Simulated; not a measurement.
**SrWSe3: from a trial structure to a relaxed crystal**

Method: DFT PBE, scalar-relativistic, plane waves, PAW. Cutoff 420 eV, Γ-centred k mesh, Gaussian smearing, collinear spin, first started from parallel moments.

The start puts SrWSe3 on the cubic perovskite structure type (Pm-3m, No. 221), with W in place of Ti, Se in place of O, at a guessed volume.

```
CELL_PARAMETERS angstrom
4.93738 0.00000 0.00000
0.00000 4.93738 0.00000
0.00000 0.00000 4.93738
ATOMIC_POSITIONS crystal
Sr 0.00000 0.00000 0.00000
W 0.50000 0.50000 0.50000
Se 0.00000 0.50000 0.50000
Se 0.50000 0.00000 0.50000
Se 0.50000 0.50000 0.00000
```

Cell and atoms relax at zero pressure; the relaxation can't lower the symmetry of the start. After a coarse first stage the cell is made exact in the group found at 0.06 Å.

Energies over the elements count from the elements' standard structures at the same level, with no empirical corrections.

Which crystal results?

It keeps Pm-3m (No. 221). The result still has the cubic perovskite structure. Conventional cell: a = 5.023 Å. Around Sr lie 12 Se at 3.55 Å; W is coordinated by 6 Se at 2.51 Å; around Se lie 2 W at 2.51 Å.

```
Sr W Se
1.0
     5.02327    0.00000    0.00000
     0.00000    5.02327    0.00000
     0.00000    0.00000    5.02327
Sr W Se
1 1 3
Cartesian
  0.0000 0.0000 0.0000
  2.5116 2.5116 2.5116
  0.0000 2.5116 2.5116
  2.5116 0.0000 2.5116
  2.5116 2.5116 0.0000
```

What are its volume, energy, gap and moment?

The volume per atom is 25.35 Å³. The density is 6.66 g/cm³ and the energy over the elements is -0.59 eV/atom. The gap on the 8×8×8 mesh is 0 eV (a metal). The net moment per atom is 0.00 μB. The largest site moment is 0.00 μB.

The final run used a 8×8×8 mesh on its 5-atom cell and 0.10 eV smearing. For metals, differences of a few meV/atom aren't resolved. Spin–orbit coupling is left out. Symmetry constrained the relaxation, so the result can be a saddle point. The steps took roughly 3 core-minutes in all.

Hardware for the timed run behind this: one thread of Arm Neoverse V1. The host was shared with other jobs. The program was a development build.
